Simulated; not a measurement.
# Equation of state of arsenic, fcc

Theory: DFT, BLYP, plane waves (420 eV) with PAW, scalar-relativistic. (PAW data from PBE, frozen cores regenerated.)

The cell is scaled uniformly from the relaxed one, with fractional coordinates and shape fixed. Energies are extrapolated to zero smearing, pressures are those at the given smearing. Magnetic state: spin not included.

```json
{"V (Å³/atom)": "18.871", "E − E₀ (meV/atom)": "69.7", "P (GPa)": "9.91"}
{"V (Å³/atom)": "19.729", "E − E₀ (meV/atom)": "28.5", "P (GPa)": "5.87"}
{"V (Å³/atom)": "20.587", "E − E₀ (meV/atom)": "6.4", "P (GPa)": "2.62"}
{"V (Å³/atom)": "21.444", "E − E₀ (meV/atom)": "0.0", "P (GPa)": "-0.03"}
{"V (Å³/atom)": "22.302", "E − E₀ (meV/atom)": "6.3", "P (GPa)": "-2.18"}
{"V (Å³/atom)": "23.160", "E − E₀ (meV/atom)": "23.1", "P (GPa)": "-3.92"}
{"V (Å³/atom)": "24.018", "E − E₀ (meV/atom)": "48.3", "P (GPa)": "-5.33"}
```

(1) Fit a third-order Birch-Murnaghan equation.

Results:

(1) V₀ = 21.42 Å³/atom, B₀ = 60 GPa, B₀′ = 4.1.

Time and hardware: 7 timed runs behind this (BLYP equation of state) needed 0.76 to 1.2 s of wall time each (median 0.89 s), on 2 threads (processor not recorded). The program was a development build.
